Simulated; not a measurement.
Structure: InGa₃N₄ as one 8-atom ordering (Cm) on the zincblende lattice, at its r2SCAN minimum. Space group Cm (No. 8), monoclinic; conventional cell a = 10.843 Å, b = 3.260 Å, c = 5.677 Å, β = 99.9°, 12.35 Å³ an atom. Ga has 4 N at 1.94–2.00 Å; Ga has 4 N at 1.93–1.99 Å; Ga has 4 N at 1.92–1.97 Å; In has 4 N at 2.11–2.15 Å; N has 3 Ga at 1.98–1.99 Å and 1 In at 2.15 Å; N has 4 Ga at 1.97–2.00 Å; N has 3 Ga at 1.94–1.95 Å and 1 In at 2.12 Å; N has 2 Ga at 1.92–1.93 Å and 2 In at 2.11 Å.

```xyz
8
Lattice="5.4214 -1.6298 0.0048 5.4214 1.6298 0.0048 -0.9808 0.0000 5.5917" Properties=species:S:1:pos:R:3 pbc="T T T"
Ga   -0.0363    0.0000   -0.0437
Ga    4.9540    0.0000    2.8400
Ga    1.9907    0.0000    4.1939
In    7.8765    0.0000    1.3994
N     5.7566    0.0000    1.0243
N     0.0484    0.0000    3.8566
N     7.9282    0.0000    5.1357
N     3.0428    0.0000    2.5937
```

4 runs of the program on this cell differ in the functional (and in the settings that go with it). Levels are in eV from each run's valence top; v1 is the last filled band, c1 the first empty one.

Run A, mean stress +5.5 GPa (compression positive):

| point | v2 | v1 | c1 | c2 |
| --- | --- | --- | --- | --- |
| Γ | -0.11 | 0.00 | 0.87 | 3.88 |
| C | -1.84 | -1.22 | 4.42 | 5.19 |
| Y₂ | -0.45 | -0.23 | 2.87 | 3.31 |

Run B, mean stress -0.5 GPa (compression positive):

| point | v2 | v1 | c1 | c2 |
| --- | --- | --- | --- | --- |
| Γ | -0.10 | 0.00 | 2.00 | 5.21 |
| C | -1.98 | -1.31 | 5.65 | 6.47 |
| Y₂ | -0.48 | -0.26 | 4.02 | 4.54 |

Run C, mean stress 0.0 GPa (compression positive):

| point | v2 | v1 | c1 | c2 |
| --- | --- | --- | --- | --- |
| Γ | -0.11 | 0.00 | 1.22 | 4.36 |
| C | -1.89 | -1.25 | 4.87 | 5.69 |
| Y₂ | -0.45 | -0.24 | 3.27 | 3.74 |

Run D, mean stress -0.7 GPa (compression positive):

| point | v2 | v1 | c1 | c2 |
| --- | --- | --- | --- | --- |
| Γ | -0.10 | 0.00 | 2.66 | 5.93 |
| C | -2.01 | -1.32 | 6.38 | 7.20 |
| Y₂ | -0.49 | -0.28 | 4.74 | 5.25 |

Task: Match the runs to PBE, r2SCAN, HSE06, PBE0.

Result: A is PBE, B is HSE06, C is r2SCAN, D is PBE0. In order of the gap: PBE 0.87, r2SCAN 1.22, HSE06 2.00, PBE0 2.66 eV. The stress vanishes for r2SCAN, which relaxed the cell.

The calculation is spin-unpolarised, and the structure need not be a phase that has been made.

Spin-orbit coupling is left out, which matters wherever the heavy atoms make up the band edges.

The program warns that its thresholds are loose for a hybrid's stress.

The meshes of the hybrids are coarse, so their gaps aren't converged to the digits shown.

Wall times with 8 atoms in the input: PBE band structure, 21 s; r2SCAN single point, 33 s; PBE relaxation, 78 s; r2SCAN relaxation, 1.8 min; HSE06 single point, 5.2 min; PBE0 single point, 5.2 min. They ran on 4 threads of Arm Neoverse V2. Launch command: `dft run input.yaml --threads 4 --pin off --max-ram 6451MiB --backend cpu --events-out ev --progress --plain --runs-dir out`. Each time covers all that its run computed. The hosts were shared, so the times are rough. The program was a development build.
